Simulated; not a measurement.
Two free-standing sheets computed with a PAW code: TlS (GaSe-type monolayer, relaxed with r2SCAN, a = 4.001 Å); ZrSe2 (1T monolayer, relaxed with r2SCAN, a = 3.811 Å). These are one-electron levels of isolated sheets against the vacuum level; interface dipoles and quasiparticle corrections are left out. Simulated, non-magnetic, generated structures, which need not be known phases.

```tsv
level	TlS valence top (eV)	TlS conduction bottom (eV)	ZrSe2 valence top (eV)	ZrSe2 conduction bottom (eV)
PBE	-6.34	-5.53	-5.67	-5.08
r2SCAN	-6.61	-5.58	-6.02	-5.11
HSE06	-6.89	-5.47	-6.22	-4.97
HSE06+SOC	-6.87	-5.43	-6.05	-4.96
PBE0	-7.24	-5.19	-6.54	-4.64
```

Question: Work out the band offsets of the pair with HSE06+SOC.

Answer: Valence offset: -6.05 − (-6.87) = 0.82 eV, with ZrSe2 on top. Conduction offset: |-5.43 − (-4.96)| = 0.47 eV, with TlS lower.

Question: Which type of alignment is that, and where do carriers collect?

Answer: Type II: holes collect in ZrSe2 and electrons in TlS, across an interlayer gap of -5.43 − (-6.05) = 0.62 eV. All levels in the table give this type.

Question: What is the lattice mismatch?

Answer: (3.811 − 4.001)/4.001 = -4.7 %, so a stack forms a moiré pattern or strains both layers.

Question: Do the edges of TlS straddle the water redox levels at pH 0, −4.44 and −5.67 eV?

Answer: The conduction bottom, -5.43 eV, lies 0.99 eV below H⁺/H₂, and the valence top, -6.87 eV, 1.20 eV below O₂/H₂O: no.

Only the levels marked +SOC include spin-orbit coupling.

Where an edge lies off the special points, it is a point of the mesh or the k point where a search put PBE's edge or least direct gap, reused for the other functionals, whose own edges may lie a little apart; PBE's own value is read along its path and can be a few hundredths of an eV high.

The meshes of the hybrids are coarse, so their gaps aren't converged to the digits shown.

Time and hardware: 7 of the runs behind this (inputs of 3 atoms) took 5.9 s to 1.7 min of wall time each (median 42 s), on 2 threads of AMD EPYC 7R13 (Zen 3), plus one NVIDIA H100 GPU for 5 of the runs. For example: PBE band structure, 5.9 s on 2 threads; r2SCAN relaxation, 13 s on one NVIDIA H100 GPU, with 2 threads; PBE relaxation, 42 s on one NVIDIA H100 GPU, with 2 threads; HSE06 single point, 57 s on one NVIDIA H100 GPU, with 2 threads. The times give a sense of scale, and aren't a controlled comparison. The hosts were shared, so the times are rough. The program was a development build.
